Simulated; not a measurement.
**Structure relaxation of CaP3**

These are results of DFT PBE, scalar-relativistic, plane waves, PAW, not measurements. Cutoff 420 eV, Γ-centred k mesh, Gaussian smearing, no spin polarisation in the final step.

The start is a random cell of CaP3 without symmetry, drawn with lower limits on the distances.

```xyz
4
Lattice="4.1110 0.0000 0.0000 -1.7155 3.7626 0.0000 -2.2594 2.1811 5.5237" Properties=species:S:1:pos:R:3 pbc="T T T"
Ca    0.4472    1.5690    0.6923
P    -0.9013    2.7676    2.8865
P     1.5093    3.7097    2.4875
P    -1.4029    3.8594    3.8941
```

Steps on the 6×6×4 mesh (4 atoms). 12 of 24 steps are shown, and the free energy counts from the last. Trial steps that were taken back and renewals of the plane-wave basis can be among the rows.

| step | ΔF (meV/atom) | V (Å³/atom) | P (GPa) | largest force component (eV/Å) |
| --- | --- | --- | --- | --- |
| 1 | 2531.3 | 21.36 | 52.86 | 22.617 |
| 3 | 409.8 | 25.25 | 6.80 | 2.109 |
| 5 | 225.1 | 26.06 | 1.63 | 0.508 |
| 7 | 184.4 | 27.20 | -0.75 | 0.597 |
| 9 | 124.8 | 27.54 | -0.62 | 0.269 |
| 11 | 104.0 | 27.39 | 0.25 | 0.208 |
| 14 | 56.0 | 25.92 | -1.09 | 0.254 |
| 16 | 41.2 | 23.93 | 0.83 | 0.764 |
| 18 | 33.9 | 25.07 | -1.10 | 0.454 |
| 20 | 9.7 | 23.83 | 0.00 | 0.027 |
| 22 | 0.6 | 24.06 | -0.08 | 0.090 |
| 24 | 0.0 | 24.07 | -0.01 | 0.011 |

Steps on the 12×12×10 mesh (4 atoms). 5 of 7 steps are shown, and the free energy counts from the last.

| step | ΔF (meV/atom) | V (Å³/atom) | P (GPa) | largest force component (eV/Å) |
| --- | --- | --- | --- | --- |
| 1 | 3.3 | 24.07 | 0.21 | 0.114 |
| 2 | 0.5 | 24.12 | 0.14 | 0.040 |
| 3 | 0.2 | 24.12 | 0.00 | 0.054 |
| 4 | 0.0 | 24.17 | -0.02 | 0.009 |
| 7 | 0.0 | 24.16 | 0.00 | 0.002 |

A final relaxation ran on a 12×12×10 mesh. The relaxed crystal, Cm (No. 8):

```cif
data_structure
_symmetry_space_group_name_H-M 'Cm'
_symmetry_Int_Tables_number 8
_cell_length_a 8.9932
_cell_length_b 4.3782
_cell_length_c 5.9469
_cell_angle_alpha 90.000
_cell_angle_beta 124.380
_cell_angle_gamma 90.000
_cell_volume 193.25
loop_
_atom_site_label
_atom_site_type_symbol
_atom_site_symmetry_multiplicity
_atom_site_Wyckoff_symbol
_atom_site_fract_x
_atom_site_fract_y
_atom_site_fract_z
_atom_site_occupancy
Ca1 Ca 2 a 0.09158 0.00000 0.85302 1
P1 P 2 a 0.87608 0.50000 0.44378 1
P2 P 2 a 0.15611 0.50000 0.58906 1
P3 P 2 a 0.74453 0.00000 0.31090 1
```

```
Volume per atom          : 24.16 Å³
Density                  : 2.29 g/cm³
Energy over the elements : -0.42 eV/atom
Gap on the 12×12×10 mesh : 0 eV (a metal)
```

The zero of energy is the elements' standard structures at the same level; no fitted shifts are applied.

The final run used a 12×12×10 mesh on its 4-atom cell and 0.10 eV smearing. The k mesh leaves about 4 meV/atom of noise in metals.

Symmetry constrained the relaxation, so the result can be a saddle point.

Cost: 2 runs of about 16 core-minutes in all, on Arm Neoverse V1 (shared hosts).